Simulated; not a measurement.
## Which arrangement of a defect in cubic perovskite KMgF3 is lowest?

Calculated with an electronic-structure code (density functional theory, PAW, plane waves); no spin–orbit coupling unless a column names it. Supercell K9Mg8F24, charge +1, a = 7.983 Å, b = 7.983 Å, c = 7.983 Å, α = 90.00°, β = 90.00°, γ = 90.00°, the single k point (¼, ¼, ¼) without its symmetry partners. All starts hold the same atoms, so total energies compare directly. Each was relaxed with PBEsol in a fixed cell; other functionals are single points on PBEsol atoms.

Starts (places in fractions of the cell):
- start 1: K started on a F site and F started in the widest void, 3.46 Å apart on the ideal sites at (0.250, 0.250, 0.500; 0.500, 0.500, 0.250)
- start 2: K started on a Mg site and Mg started in the widest void, 2.82 Å apart on the ideal sites at (0.250, 0.250, 0.250; 0.500, 0.250, 0.500)

Q: Which start is likely to end lowest, and by about how much?

A: PBEsol: start 1, by 1.79 eV over the next; HSE06: start 1, by 1.85 eV over the next.

| start | PBEsol energy above the lowest (eV) | HSE06 energy above the lowest (eV) | moment (μB; PBEsol, HSE06) | nearest atoms at the end (Å) |
| --- | --- | --- | --- | --- |
| start 1 | 0.00 | 0.00 | 0 (no spin) | F 2.34, F 2.34, F 2.34, F 2.35 |
| start 2 | 1.79 | 1.85 | 0 (no spin) | F 2.28, F 2.28, F 2.31, F 2.47 |

The functionals agree on the lowest. By HSE06 the Boltzmann weight of the second against the lowest is about 5e-10 at 1000 K, before site counts and vibrations. In start 1 an atom moved over 1.2 Å, so the end is another structure than the start's name says.

Nearest atoms count from the first placed atom, else from the first vacant site. Each end is a point of small forces, not tested as a minimum, and a lower structure may exist that no start reached. The ideal cubic host may itself distort, and open points of one kind can be equal by symmetry.

Wall times with 41 atoms in the input: HSE06 single point (2 runs), 31 to 83 s each; PBEsol relaxation (2 runs), 42 to 77 s each. They ran on 8 threads of Arm Neoverse V1 or Intel Xeon 6975P-C. Launch command: `dft run in.yaml --threads 8 --pin off --max-ram 13300MiB --runs-dir r --events-out ev --progress --plain`. This isn't a like-for-like benchmark. The machines were shared, and the program was a development build.
